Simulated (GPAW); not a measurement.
Crystal: NbW.

```xyz
2
Lattice="0.0000 2.6793 2.6793 2.6793 0.0000 2.6793 2.6793 2.6793 0.0000" Properties=species:S:1:pos:R:3 pbc="T T T"
Nb    0.0000    0.0000    0.0000
W     2.6793    2.6793    2.6793
```

The cell was built by a generator and needn't be a form met in nature.

* Program: GPAW 26.7.0
* Task: relaxation of cell and atoms
* Functional: BLYP
* Dispersion: D3(BJ)
* Potentials or basis: PAW data sets generated in the run's folder for this functional
* Cutoff: 600 eV
* Basis: pw
* k mesh: 9 × 9 × 9
* Occupations: fermi-dirac, width 0.05 eV
* Spin: no spin polarisation

At the start: pressure -6.5 GPa; volume 19.23 Å³/atom.

**Question.** How do energy, volume and symmetry change on relaxing?

**Answer.** Over 4 steps the energy falls by 15.7 meV/atom and the volume is 18.49 Å³/atom (-3.9 %); space group Fm-3m (No. 225, to 0.05 Å).

Step by step:
```tsv
step	energy change (eV)	largest force (eV/Å)	pressure (GPa)	volume (Å³)
1	0.0000	0.0000	-6.51	38.47
2	-0.0209	0.0000	-3.87	37.83
3	-0.0313	0.0000	0.18	36.95
4	-0.0313	0.0000	0.00	36.98
```

Final structure:
```cif
data_structure
_symmetry_space_group_name_H-M 'P 1'
_symmetry_Int_Tables_number 1
_cell_length_a 3.7398
_cell_length_b 3.7398
_cell_length_c 3.7398
_cell_angle_alpha 60.000
_cell_angle_beta 60.000
_cell_angle_gamma 60.000
_cell_volume 36.98
loop_
_atom_site_label
_atom_site_type_symbol
_atom_site_fract_x
_atom_site_fract_y
_atom_site_fract_z
_atom_site_occupancy
Nb1 Nb 0.00000 0.00000 0.00000 1
W1 W 0.50000 0.50000 0.50000 1
```

Caveat: the real-space grid changes only in steps as the cell moves; pairwise dispersion overbinds metals, which lowers pressure and volume.

The BLYP+D3(BJ) cell relaxation behind this (2 atoms in its input) needed 72 s (wall time) on one thread of Intel Xeon Platinum 8488C (Sapphire Rapids). The host was shared with other jobs, which can slow a run.
